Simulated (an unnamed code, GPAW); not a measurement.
## A script for AlIn₂Sb₃ (GLLB-SC)

These are simulated results from GPAW 26.7.0, not measurements. The cell was built from a prototype and was relaxed with r2SCAN in plane waves (unnamed code). It may be hypothetical. All runs are without spin polarisation.

Space group P3m1 (No. 156), trigonal; a = 4.545 Å, c = 11.131 Å in the conventional setting, 33.19 Å³ an atom. Al has 4 Sb at 2.67–2.74 Å; In has 4 Sb at 2.81–2.84 Å; In has 4 Sb at 2.81–2.82 Å; Sb has 3 Al at 2.74 Å and 1 In at 2.84 Å; Sb has 4 In at 2.81–2.82 Å; Sb has 1 Al at 2.67 Å and 3 In at 2.81 Å.

GLLB-SC is a model potential. Its fundamental gap is the Kohn-Sham gap plus a derivative discontinuity, which the script evaluates at the band edges among the listed k points. Its total energy isn't variational and serves nothing here.

The script, run.py:

```python
import json
from ase import Atoms
from gpaw import GPAW, PW, FermiDirac

atoms = Atoms(['Al', 'In', 'In', 'Sb', 'Sb', 'Sb'],
              cell=[[4.54528586, 0.0, 0.0], [-2.27264293, 3.93633302, 0.0], [0.0, 0.0, 11.13113025]],
              scaled_positions=[[0.0, 0.0, -0.000578975], [0.666666667, 0.333333333, 0.672319486], [0.333333333, 0.666666667, 0.328924987], [0.666666667, 0.333333333, 0.927585572], [0.333333333, 0.666666667, 0.582642021], [0.0, 0.0, 0.23910691]],
              pbc=True)
calc = GPAW(mode=PW(400), xc='GLLBSC', kpts={'size': (6, 6, 2), 'gamma': True},
            occupations=FermiDirac(0.02), maxiter=100, legacy_gpaw=True, txt='gpaw.txt')
atoms.calc = calc
res = {'energy': atoms.get_potential_energy(force_consistent=True)}
res['electrons'] = calc.get_number_of_electrons()
res['k'] = calc.get_ibz_k_points().tolist()
res['levels'] = [calc.get_eigenvalues(kpt=i).tolist() for i in range(len(res['k']))]
points = [[0.0, 0.0, 0.0], [0.5, 0.0, 0.0], [0.333333, 0.333333, 0.0], [0.0, 0.0, 0.5], [0.5, 0.0, 0.5], [0.333333, 0.333333, 0.5]]
bands = calc.fixed_density(kpts=points, symmetry='off', nbands=round(res['electrons']) // 2 + 6, convergence={'bands': -2}, txt='bands.txt')
res['points'] = [bands.get_eigenvalues(kpt=i).tolist() for i in range(len(points))]
homo, lumo = bands.get_homo_lumo()
potential = calc.hamiltonian.xc.response.calculate_discontinuity_potential(homo, lumo)
res['discontinuity'] = bands.hamiltonian.xc.response.calculate_discontinuity(potential)
json.dump(res, open('results.json', 'w'))
print('free energy (eV):', round(res['energy'], 5))
```

Command: `python run.py`.

The log gpaw.txt, trimmed of paths, versions and times, then the last line on the terminal. An iter line gives the energy in eV and the logarithms of the changes of orbitals (plane waves alone) and density (c: converged):

```
___ ___ ___ _ _ _
 |   |   |_  | | | |

 | | | | | . | | | |

 |__ |  _|___|_____|  26.7.0
 |___|_|

Input parameters:
  kpts: {gamma: True,
         size: (6, 6, 2)}
  maxiter: 100
  mode: {ecut: 400.0,
         name: pw}
  occupations: {fixmagmom: False,
                name: fermi-dirac,
                width: 0.02}
  xc: GLLBSC

System changes: positions, numbers, cell, pbc, initial_charges, initial_magmoms

Initialize ...

species:
  Al:
    name:    Aluminium
    Z:       13.0
    valence: 3
    core:    10
    charge:  0.0  # [|e|]
    compensation charges:
      type: gauss
      rc: 0.34  # [Å]
      lmax: 2
    cutoffs:
      filter: 1.91  # [Å]
      core: 2.36  # [Å]
    projectors
    | kind |    occ | energy [eV] | rcut [Å] |

    |------|--------|-------------|----------|

    |   3s |  2.000 |      -7.950 |    1.085 |

    |   3p |  1.000 |      -3.225 |    1.085 |

    |    s |        |      19.261 |    1.085 |

    |    p |        |      23.986 |    1.085 |

    |    d |        |       0.000 |    1.085 |

    Using partial waves for Al as LCAO basis

  In:
    name:    Indium
    Z:       49.0
    valence: 13
    core:    36
    charge:  0.0  # [|e|]
    compensation charges:
      type: gauss
      rc: 0.36  # [Å]
      lmax: 2
    cutoffs:
      filter: 2.09  # [Å]
      core: 2.48  # [Å]
    projectors
    | kind |    occ | energy [eV] | rcut [Å] |

    |------|--------|-------------|----------|

    |   5s |  2.000 |      -8.515 |    1.185 |

    |   5p |  1.000 |      -2.998 |    1.244 |

    |   4d | 10.000 |     -19.723 |    1.148 |

    |    s |        |      18.697 |    1.185 |

    |    p |        |      24.213 |    1.244 |

    |    d |        |       7.489 |    1.148 |

    Using partial waves for In as LCAO basis

  Sb:
    name:    Antimony
    Z:       51.0
    valence: 15
    core:    36
    charge:  0.0  # [|e|]
    compensation charges:
      type: gauss
      rc: 0.36  # [Å]
      lmax: 2
    cutoffs:
      filter: 2.23  # [Å]
      core: 2.23  # [Å]
    projectors
    | kind |    occ | energy [eV] | rcut [Å] |

    |------|--------|-------------|----------|

    |   5s |  2.000 |     -14.453 |    1.154 |

    |   5p |  3.000 |      -6.823 |    1.233 |

    |   4d | 10.000 |     -35.067 |    1.196 |

    |    s |        |      12.758 |    1.154 |

    |    p |        |      20.389 |    1.233 |

    |    d |        |      -7.855 |    1.196 |

    Using partial waves for Sb as LCAO basis

Reference energy: -855008.044290  # eV

Spin-paired calculation

Convergence criteria:
 Maximum [total energy] change in last 3 cyles: 0.0005 eV / valence electron
 Maximum integral of absolute [dens]ity change: 0.0001 electrons / valence electron
 Maximum integral of absolute [eigenst]ate change: 4e-08 eV^2 / valence electron
 Maximum number of scf [iter]ations: 100
 (Square brackets indicate name in SCF output, whereas a 'c' in
 the SCF output indicates the quantity has converged.)

Symmetries present (total): 2

  ( 1  0  0)  (-1  0  0)
  ( 0  1  0)  ( 1  1  0)
  ( 0  0  1)  ( 0  0  1)

72 k-points: 6 x 6 x 2 Monkhorst-Pack grid + [1/12,1/12,1/4]
26 k-points in the irreducible part of the Brillouin zone
       k-points in crystal coordinates                weights
   0:     0.00000000    0.00000000    0.00000000          1/72
   1:     0.00000000    0.00000000    0.50000000          1/72
   2:     0.00000000    0.16666667    0.00000000          2/72
   3:     0.00000000    0.16666667    0.50000000          2/72
   4:     0.00000000    0.33333333    0.00000000          2/72
   5:     0.00000000    0.33333333    0.50000000          2/72
   6:     0.00000000    0.50000000    0.00000000          1/72
   7:     0.00000000    0.50000000    0.50000000          1/72
   8:     0.16666667    0.00000000    0.00000000          4/72
   9:     0.16666667    0.00000000    0.50000000          4/72
          ...
  25:     0.50000000    0.50000000    0.50000000          2/72

Wave functions: Plane wave expansion
  Cutoff energy: 400.000 eV
  Number of coefficients (min, max): 3588, 3679
  Pulay-stress correction: 0.000000 eV/Ang^3 (de/decut=0.000000)
  Using FFTW library
  ScaLapack parameters: grid=1x1, blocksize=None
  Wavefunction extrapolation:
    Improved wavefunction reuse through dual PAW basis

Occupation numbers: Fermi-Dirac:
  width: 0.0200  # eV

Eigensolver
   Davidson(niter=2)

Densities:
  Coarse grid: 21*21*54 grid
  Fine grid: 42*42*108 grid
  Total Charge: 0.000000

Density mixing:
  Method: separate
  Backend: msr1
  Linear mixing parameter: 0.05
  old densities: 10
  Width of damping distribution: 1.1
  Damping of long wavelength oscillations: 20

Hamiltonian:
  XC and Coulomb potentials evaluated on a 42*42*108 grid
  Using the GLLBSC Exchange-Correlation functional
  External potential:
    NoExternalPotential

XC parameters: GLLBSC functional being used consists of
  -----------------------------------------------------------------------
  | Weight | Module     | Description                                   |

  -----------------------------------------------------------------------
  |  1.000 | SCREENING  | GGA_X_PBE_SOL with 2 nearest neighbor stencil |

  |  1.000 | RESPONSE   | eps=0.0500 eV                                 |

  |  1.000 | XC         | GGA_C_PBE_SOL with 2 nearest neighbor stencil |

  -----------------------------------------------------------------------

Total number of cores used: 1

Number of atoms: 6
Number of atomic orbitals: 49
Number of bands in calculation: 49
Number of valence electrons: 74
Bands to converge: occupied

... initialized

Initializing position-dependent things.

Density initialized from atomic densities
Creating initial wave functions:
  49 bands from LCAO basis set
Positions:
   0 Al     0.000000    0.000000   -0.006445    ( 0.0000,  0.0000,  0.0000)
   1 In     2.272643    1.312111    7.483676    ( 0.0000,  0.0000,  0.0000)
   2 In    -0.000000    2.624222    3.661307    ( 0.0000,  0.0000,  0.0000)
   3 Sb     2.272643    1.312111   10.325076    ( 0.0000,  0.0000,  0.0000)
   4 Sb    -0.000000    2.624222    6.485464    ( 0.0000,  0.0000,  0.0000)
   5 Sb     0.000000    0.000000    2.661530    ( 0.0000,  0.0000,  0.0000)

Unit cell:
           periodic     x           y           z      points  spacing
  1. axis:    yes    4.545286    0.000000    0.000000    21     0.1874
  2. axis:    yes   -2.272643    3.936333    0.000000    21     0.1874
  3. axis:    yes    0.000000    0.000000   11.131130    54     0.2061

  Lengths:   4.545286   4.545286  11.131130
  Angles:   90.000000  90.000000 120.000000

Effective grid spacing dv^(1/3) = 0.2030

iter:   1   -26.861976
iter:   2   -26.706742   -0.98  -1.29
iter:   3   -25.815457   -1.70  -1.28
iter:   4   -25.371712   -1.39  -1.58
iter:   5   -25.357123   -2.33  -1.63
iter:   6   -25.143636   -2.49  -1.65
iter:   7   -25.061646   -2.86  -1.85
iter:   8   -24.991894   -3.24  -1.96
iter:   9   -24.977531   -3.66  -2.12
iter:  10   -24.962824c  -3.58  -2.27
iter:  11   -24.965875c  -4.42  -2.82
iter:  12   -24.962812c  -5.10  -3.30
iter:  13   -24.961089c  -5.93  -3.96
iter:  14   -24.961012c  -6.84  -4.27c
iter:  15   -24.960479c  -7.43c -4.63c

Converged after 15 iterations.

Energy contributions relative to reference atoms: (reference = -855008.044290)

Kinetic:        +94.191969
Potential:      -86.957983
External:        +0.000000
XC:             -33.462964
Entropy (-ST):   -0.000001
Local:           +1.268499
SIC:             +0.000000
--------------------------
Free energy:    -24.960480
Extrapolated:   -24.960479

GLLBSC response reference energy: 4.05384 eV (from HOMO)

Showing only first 2 kpts
 Kpt  Band  Eigenvalues  Occupancy
  0    35      4.05369    1.99990
  0    36      4.05369    1.99990
  0    37      4.43465    0.00021
  0    38      5.02201    0.00000

  1    35      3.85472    2.00000
  1    36      3.85472    2.00000
  1    37      4.87557    0.00000
  1    38      5.34627    0.00000

Fermi level: 4.25111

Gap: 0.381 eV
Transition (v -> c):
  (s=0, k=0, n=36, [0.00, 0.00, 0.00]) -> (s=0, k=0, n=37, [0.00, 0.00, 0.00])
No difference between direct/indirect transitions

free energy (eV): -24.96048
```

The gap in the log is over the mesh alone; results.json adds the listed points. GLLB-SC gives a gap of 0.53 eV (0.381 eV Kohn-Sham over the listed points plus 0.151 eV discontinuity). On the same cell, plane-wave PBE (unnamed code, 6×6×2 k points and the special points) gives a gap of 0.10 eV and r2SCAN a gap of 0.55 eV; on shared hosts these took about 15 and 35 core-seconds on the 6-atom cell. Spin-orbit coupling, left out in all these runs, can cut or reorder the gap by tenths of an eV, up to about 1 eV with Pb or Bi.

Spin-orbit coupling is left out, which matters wherever the heavy atoms make up the band edges.
